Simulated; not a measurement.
This In2Ga3N5 structure is the end of a relaxation. The cell was found from a structure generator's guess, not taken from experiment.

Computed with DFT PBE, scalar-relativistic, plane waves, PAW. Cutoff 420 eV, Γ-centred mesh, Gaussian smearing, no spin polarisation.

```
CELL_PARAMETERS angstrom
1.57179 0.90747 12.89716
-1.57179 0.90747 12.89716
0.00000 -1.81494 12.89716
ATOMIC_POSITIONS crystal
In 0.90093 0.90093 0.90093
In 0.09907 0.09907 0.09907
Ga 0.30186 0.30186 0.30186
Ga 0.50000 0.50000 0.50000
Ga 0.69814 0.69814 0.69814
N 0.00000 0.00000 0.00000
N 0.60466 0.60466 0.60466
N 0.19723 0.19723 0.19723
N 0.80277 0.80277 0.80277
N 0.39534 0.39534 0.39534
```

Energies over the elements count from the elements' standard structures at the same level (N₂ as a molecule), with no fitted energy shifts.

(1) Find its symmetry and describe it.

(2) How far does it lie from the elements in energy?

(3) Is it a metal?

## Answers

(1) R-3m (No. 166), with In and Ga ordered on rock salt sites. Conventional cell: a = 3.144 Å, c = 38.691 Å. In is surrounded by 6 N at 2.31 Å; around Ga on a site of symmetry 3m lie 6 N at 2.17–2.19 Å; around Ga on a site of symmetry -3m lie 6 N at 2.17 Å; N on a site of symmetry -3m has 6 Ga at 2.19 Å; 2 more sites not described.

(2) +0.211 eV/atom. It can't be a ground state, since the elements alone are lower.

(3) No, the gap on the 12×12×12 mesh is 0.35 eV.

The last run used a 12×12×12 mesh for its 10-atom cell and Gaussian smearing of 0.02 eV. Kohn–Sham gaps at this level usually fall short of measured ones. Small gaps are read on the mesh alone, and bands can cross between its points. A structure relaxed within its symmetry needn't be a true minimum.

Wall-clock times with 10 atoms in the input, where recorded: PBE single point (2 runs), 4 to 17 s each; PBE cell relaxation (2 runs), 35 to 63 s each. They ran on 4 threads of Arm Neoverse V2. Launch command: `dft run input.yaml --threads 4 --pin off --max-ram 8192MiB --backend cpu --events-out ev --progress --plain --runs-dir out`. The times give a sense of scale, and aren't a controlled comparison. The hosts were shared, so the times are rough. The program was a development build.
